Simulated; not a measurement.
A crystal relaxed with r2SCAN has space group R3m:H (No. 160) and a = 3.468 Å, c = 17.061 Å.

```
atom  site       x       y       z
   P    3a  0.6667  0.3333  0.3311
  Xx    3a  0.3333  0.6667  0.1676
   B    3a  0.3333  0.6667  0.0335
   B    3a  0.6667  0.3333  0.2178
```

With r2SCAN the valence top lies at Γ and the conduction bottom at k = (0.164, -0.419, -0.419), 0.52 eV higher; the smallest vertical gap, at Γ, is 1.70 eV. The HSE06 gap is indirect, 0.96 eV (Γ to k = (0.164, -0.419, -0.419)), below the direct gap of 2.26 eV at Γ. PBE0 gives an indirect gap of 1.63 eV, from Γ to k = (0.164, -0.419, -0.419); the least direct gap is 2.93 eV at Γ. Meshes: r2SCAN 8×8×8, HSE06 6×6×6, PBE0 6×6×6. r2SCAN's ε∞ is 9.9 along x and y, 10.1 along z.

Question: Which element is Xx?
A. As
B. Bi
C. Sb
D. Nb

Answer: C. Xx is Sb: B₂SbP as one 4-atom ordering (R3m) on the zincblende lattice. P is surrounded by 4 B at 1.93–2.09 Å; Sb is surrounded by 4 B at 2.18–2.29 Å; B is surrounded by 3 P at 2.09 Å and 1 Sb at 2.29 Å; B is surrounded by 1 P at 1.93 Å and 3 Sb at 2.18 Å.

These are computed values for a spin-unpolarised cell that may be hypothetical; none is a measurement.

Spin-orbit coupling is left out, which matters wherever the heavy atoms make up the band edges.

Where an edge lies off the special points, it is a point of the mesh or the k point where a search put PBE's edge or least direct gap, reused for the other functionals, whose own edges may lie a little apart.

Coordinates of k points refer to the reciprocal vectors of the primitive cell of the runs.

Timing: 7 timed runs behind this (inputs of 4 atoms) took 6.8 s to 6.4 min of wall time each (median 46 s), on 2 threads of Arm Neoverse V1. For example: PBE band structure, 6.8 s; r2SCAN single point, 13 s; PBE relaxation, 30 s; r2SCAN relaxation, 46 s; HSE06 single point, 3.1 min; PBE0 single point, 3.1 min. The times give a sense of scale, and aren't a controlled comparison. The hosts were shared, and the program was a development build.
